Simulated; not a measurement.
**BaS: what a change of kpoints.mp_grid.grid, scf.max_iter does**

Computed with a plane-wave PAW code (scalar-relativistic, PAW set soft_2): PBEsol, no spin polarisation, 420 eV cutoff, k-mesh 8×8×8. These are the settings of the reference run.

Cell:

```cif
data_structure
_symmetry_space_group_name_H-M 'P 1'
_symmetry_Int_Tables_number 1
_cell_length_a 4.4773
_cell_length_b 4.4773
_cell_length_c 4.4773
_cell_angle_alpha 60.000
_cell_angle_beta 60.000
_cell_angle_gamma 60.000
_cell_volume 63.47
loop_
_atom_site_label
_atom_site_type_symbol
_atom_site_fract_x
_atom_site_fract_y
_atom_site_fract_z
_atom_site_occupancy
Ba1 Ba 0.50000 0.50000 0.50000 1
S1 S 0.00000 0.00000 0.00000 1
```

The reference run of this cell is solved again as a single point with these keys changed:

| key | reference run | changed run |
| --- | --- | --- |
| kpoints.mp_grid.grid | [8, 8, 8] | [1, 1, 1] |
| scf.max_iter | not typed | 75 |

Problem. How does the changed run end?

Solution. 

```
                                    quantity  reference run  changed run
energy, changed less reference (meV an atom)              0       2954.3
                              pressure (GPa)            0.0         16.1
                        largest force (eV/Å)           0.00         0.00
                        gap on the mesh (eV)           2.04         2.80
```

The energy moves by 2954 meV an atom (5.91 eV for the cell). It took 7 iterations. The change was made on purpose as a fault (one k-point for a small cell); the changed values aren't properties of BaS. A gap taken on a mesh is an upper bound, since the band edges can lie between its points.

Caveats: a single point, atoms not relaxed again; semilocal functionals make gaps too small and can close them.

Run times: of two timed runs behind this (inputs of 2 atoms), the shorter needed 0.33 s of wall time and the longer 1.5 s, on 8 threads of Arm Neoverse V1. For example: PBEsol cell relaxation, 1.5 s. Launch command: `dft run input.yaml --threads 8 --pin off --max-ram 14336MiB --backend cpu --events-out ev --progress --plain --runs-dir out`. The hosts were shared with other jobs. The program was a development build.
